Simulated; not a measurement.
# Kick test of a cell of Si

The cell was found from a structure generator's guess, not taken from experiment.

These are results of an electronic-structure code, DFT PBE, scalar-relativistic, plane waves, PAW, not measurements. Cutoff 420 eV; k points 8×8×10 on the computed 4-atom cell (Γ-centred); Gaussian smearing, width 0.02 eV; no spin polarisation.

The cell below (4 atoms, space group C2 (No. 5)) is relaxed within its symmetry.

```
Si
1.0
     2.89790   -4.76721    0.00346
     2.89790    4.76721    0.00346
    -1.34577    0.00000    3.50967
Si
4
Direct
  0.82365 0.44098 0.81756
  0.05615 0.94385 0.00000
  0.55902 0.17635 0.18244
  0.91027 0.08973 0.50000
```

For the test a repeat of it with 8 atoms (edges 3.76, 5.58, 9.44 Å) was strained at random (σ = 1.5 % a component), the atoms were moved at random (σ = 0.05 Å), and all was relaxed again on a coarse 6×4×4 mesh (in the run’s order of axes) with 0.20 eV smearing, with no symmetry imposed.

Question: Does it come back?

Answer: It returns, within 1 meV/atom of the unmoved cell on that mesh and with the same symmetry when read at 0.1 Å (P1 at 0.01 Å, so small strains and shifts remain). No instability shows in this cell; modes of other wave vectors, which need another repeat, aren't tested. Another cell of Si relaxed alike, in P6_122, lies 0.36 eV/atom lower, so this cell isn't the stable form at this level.

Wall-clock times, where recorded: PBE single point (8 atoms), 19 s; PBE cell relaxation (3 runs, 4 to 8 atoms), 16 s to 2.6 min each. They ran on one thread of Arm Neoverse V2. Launch command: `dft run input.yaml --threads 1 --pin off --max-ram 2560MiB --backend cpu --events-out ev --progress --plain --runs-dir out`. This isn't a like-for-like benchmark. The hosts were shared with other jobs. The program was a development build.
